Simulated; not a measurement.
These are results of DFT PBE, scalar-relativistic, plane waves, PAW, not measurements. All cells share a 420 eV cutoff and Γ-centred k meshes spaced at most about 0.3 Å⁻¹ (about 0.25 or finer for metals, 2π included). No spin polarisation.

Temperature and zero-point effects are left out.

Question: Which of these relaxed structures of WF is the lowest in energy?
1. Space group P6_3/mmc (No. 194), hexagonal, a = 2.807 Å, c = 17.851 Å. W is surrounded by 3 F at 2.22 Å, 1 W at 2.62 Å and 6 W at 2.81 Å; around F lie 3 W at 2.22 Å and 6 F at 2.81 Å.
2. Space group R3m (No. 160), trigonal, a = 2.732 Å, c = 15.209 Å. W has 1 F at 1.87 Å and 6 W at 2.73 Å; F has 1 W at 1.87 Å.

Answer: 1. The other, cell 2, lies 180 meV/atom higher. Counting F atoms around W (those within 1.25 times the shortest such distance or 1.15 times the sum of covalent radii): cell 1 has W 3; cell 2 has W 1. Both come from invented guesses. The lowest form computed isn't among them: it has space group Cmcm (No. 63), 13.2 Å³/atom and lies 44 meV/atom below the best shown.

Weakly bound directions are ill-defined at this level, which has no dispersion term (P6_3/mmc, R3m), and this can change margins and order among such cells. Spin–orbit coupling, which can matter for W, is left out. In R3m an odd number of electrons in the primitive cell allows no gap without spin; a larger cell or a magnetic state could open one. A magnetic state wasn't ruled out in cells without spin, among them P6_3/mmc, R3m. Cells relaxed within their symmetry can be saddle points. Some types were kept out of the candidates beforehand, so the set may lack a known form.
